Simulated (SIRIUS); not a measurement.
# BAs (Pm-3m) in SIRIUS: reference runs, part 2 of 2

SIRIUS 7.10.0. Earlier steps stand in the parts before.

## (3) Single point, PBE (atoms moved at random, drawn with an rms of 0.05 Å)

Input file sirius.json:

```json
{
  "control": {
    "processing_unit": "cpu",
    "verbosity": 2,
    "num_bands_to_print": 16,
    "print_forces": true,
    "print_stress": true
  },
  "parameters": {
    "electronic_structure_method": "pseudopotential",
    "xc_functionals": ["XC_GGA_X_PBE", "XC_GGA_C_PBE"],
    "gk_cutoff": 9.2,
    "pw_cutoff": 18.4,
    "ngridk": [9, 9, 9],
    "shiftk": [0, 0, 0],
    "smearing": "fermi_dirac",
    "smearing_width": 0.0018374661,
    "num_bands": 16,
    "num_mag_dims": 0,
    "num_dft_iter": 100,
    "energy_tol": 1e-08,
    "density_tol": 1e-06
  },
  "iterative_solver": {
    "type": "davidson",
    "min_tolerance": 1e-09,
    "tolerance_scale": [0.1, 0.25]
  },
  "mixer": {
    "type": "anderson",
    "beta": 0.7,
    "max_history": 8
  },
  "settings": {
    "tol_ne": 1e-10,
    "pseudo_grid_cutoff": 6.5
  },
  "unit_cell": {
    "lattice_vectors": [
      [1.0, 0.0, 0.0],
      [0.0, 1.0, 0.0],
      [0.0, 0.0, 1.0]
    ],
    "lattice_vectors_scale": 5.5879396714,
    "atom_coordinate_units": "lattice",
    "atom_types": ["B", "As"],
    "atom_files": {
      "B": "B.json",
      "As": "As.json"
    },
    "atoms": {
      "B": [
        [0.504888, 0.492165, 0.49861]
      ],
      "As": [
        [0.011615, -0.002429, -0.000856]
      ]
    }
  }
}
```

Potentials or basis: PseudoDojo 0.4.1 PBE standard (scalar relativistic).

On the command line:

```sh
> upf_to_json B.upf
> upf_to_json As.upf
> OMP_NUM_THREADS=1 sirius.scf --input=sirius.json --output=out.json --task=0
```

The log of the run:

```text
[info] SIRIUS version : 7.10.0
[info] number of MPI ranks           : 1
[info] MPI grid                      : 1 1
[info] maximum number of OMP threads : 1
[fft] FFT context for density and potential
[fft] =====================================
[fft]   comm size                             : 1
[fft]   plane wave cutoff                     : 18.4
[fft]   grid size                             : 36 36 36   total : 46656
[fft]   grid limits                           : -17 18   -17 18   -17 18
[fft]   number of G-vectors within the cutoff : 9163
[fft]   local number of G-vectors             : 9163
[fft]   number of G-shells                    : 522
[fft] FFT context for coarse grid
[fft] =====================================
[fft]   comm size                             : 1
[fft]   plane wave cutoff                     : 18.4
[fft]   grid size                             : 36 36 36   total : 46656
[fft]   grid limits                           : -17 18   -17 18   -17 18
[fft]   number of G-vectors within the cutoff : 9163
[fft]   local number of G-vectors             : 9163
[fft]   number of G-shells                    : 522
[unit cell] lattice vectors
[unit cell]   a1 :       5.5879396714      0.0000000000      0.0000000000
[unit cell]   a2 :       0.0000000000      5.5879396714      0.0000000000
[unit cell]   a3 :       0.0000000000      0.0000000000      5.5879396714
[unit cell] reciprocal lattice vectors
[unit cell]   b1 :       1.1244189588      0.0000000000      0.0000000000
[unit cell]   b2 :       0.0000000000      1.1244189588      0.0000000000
[unit cell]   b3 :       0.0000000000      0.0000000000      1.1244189588
[unit cell] unit cell volume :       174.48380612 [a.u.^3]
[unit cell] 1/sqrt(omega)    :         0.07570463
[unit cell] MT volume        :         0.00000000 ( 0.00%)
[unit cell] IT volume        :       174.48380612 (100.00%)
[unit cell] number of atom types : 2
[unit cell] type id : 0 symbol :  B mt_radius :  15.330000 num_atoms : 1
[unit cell] type id : 1 symbol : As mt_radius :  13.570000 num_atoms : 1
[unit cell] total number of atoms : 2
[unit cell] number of symmetry classes : 2
[unit cell] number of PAW atoms : 0
[unit cell] atom id  type id  class id             position                      vector_field
[unit cell] ------------------------------------------------------------------------------------------
[... 343 lines left out ...]
[find] valence_eval_sum               :      -6.86609543
[find] <rho|V^{XC}>                   :     -17.37372849
[find] <rho|E^{XC}>                   :     -24.88919843
[find] <mag|B^{XC}>                   :       0.00000000
[find] <rho|V^{H}>                    :      57.29982510
[find] one-electron contribution      :     -46.79219203 (Ha),     -93.58438407 (Ry)
[find] hartree contribution           :      28.64991255
[find] xc contribution                :     -24.88919843
[find] ewald contribution             :     -65.86396756
[find] PAW contribution               :       0.00000000
[find] smearing (-TS)                 :      -0.00038309
[find] SCF correction                 :      -0.00000308
[find] Total energy                   :    -108.89544855 (Ha),    -217.79089711 (Ry)
[find] Free energy (E-TS)             :    -108.89583165 (Ha),    -217.79166329 (Ry)
[find] band gap (eV)                  :       0.00000000
[find] Efermi                         :       0.45266991
[ground_state] === stress tensor components [kbar] ===
[ground_state] === stress_kin ===
[ground_state] -87638.547460   -0.094639   -0.009245
[ground_state]    -0.094639-87638.645911   -0.007434
[ground_state]    -0.009245   -0.007434-87638.812766
[ground_state] === stress_har ===
[ground_state] -16101.313072   -1.027432   -0.101563
[ground_state]    -1.027432-16102.578683   -0.081698
[ground_state]    -0.101563   -0.081698-16104.856021
[ground_state] === stress_ewald ===
[ground_state] 37022.966436   -2.899285   -0.286570
[ground_state]    -2.89928537020.137942   -0.230377
[ground_state]    -0.286570   -0.23037737015.028547
[ground_state] === stress_vloc ===
[ground_state] -6188.779215    4.077435    0.403039
[ground_state]     4.077435-6184.729001    0.324180
[ground_state]     0.403039    0.324180-6177.430984
[ground_state] === stress_xc ===
[ground_state] -12179.040241   -0.008885   -0.000879
[ground_state]    -0.008885-12179.044937   -0.000709
[ground_state]    -0.000879   -0.000709-12179.051996
[ground_state] === stress_core ===
[ground_state] 22258.450695    0.005425    0.000534
[ground_state]     0.00542522258.454569    0.000431
[ground_state]     0.000534    0.00043122258.458361
[ground_state] === stress_nonloc ===
[ground_state] 62843.814642   -0.118517   -0.011611
[ground_state]    -0.11851762843.798426   -0.009352
[ground_state]    -0.011611   -0.00935262843.781551
[ground_state] === stress_us_nl ===
[ground_state] 62843.814642   -0.118517   -0.011611
[ground_state]    -0.11851762843.798426   -0.009352
[ground_state]    -0.011611   -0.00935262843.781551
[ground_state] === stress_total ===
[ground_state]    17.551784   -0.065898   -0.006294
[ground_state]    -0.065898   17.392406   -0.004959
[ground_state]    -0.006294   -0.004959   17.116693
[ground_state] ==== total Forces in Ha/bohr =====
[ground_state] atom:    0, force:      -0.0003692     -0.0002965     -0.0000293
[ground_state] atom:    1, force:       0.0003711      0.0003001      0.0000295
[ground_state] ==== ultrasoft contribution from Qij =====
[ground_state] atom:    0, force:       0.0000000      0.0000000      0.0000000
[ground_state] atom:    1, force:       0.0000000      0.0000000      0.0000000
[ground_state] ==== non-local contribution from Beta-projector =====
[ground_state] atom:    0, force:      -0.0017012     -0.0013677     -0.0001352
[ground_state] atom:    1, force:       0.0065413      0.0052611      0.0005202
[ground_state] ==== contribution from local potential =====
[ground_state] atom:    0, force:      -0.0392883     -0.0315802     -0.0031207
[ground_state] atom:    1, force:       0.0345689      0.0277855      0.0027453
[ground_state] ==== contribution from core density =====
[ground_state] atom:    0, force:       0.0000119      0.0000096      0.0000009
[ground_state] atom:    1, force:      -0.0001304     -0.0001045     -0.0000103
[ground_state] ==== Ewald forces from ions =====
[ground_state] atom:    0, force:       0.0406085      0.0326418      0.0032257
[ground_state] atom:    1, force:      -0.0406085     -0.0326418     -0.0032257
[~DFT_ground_state] local op. applied: 151522
[~DFT_ground_state] evp. work count: 38326.3
[~DFT_ground_state] number of iterative solver steps: 13184
```

Run time: 3.8 min. Hardware: 1 thread of Arm Neoverse V1, shared host; peak memory 1.3 GiB.

Results:

```
Free energy            : -2963.2065 eV
Pressure               : -1.7 GPa
Largest force          : 0.025 eV/Å
Band gap on the k mesh : none (metal or under the smearing width)
```

Forces on the atoms (eV/Å):
```
B   -0.019 -0.015 -0.002
As   0.019  0.015  0.002
```
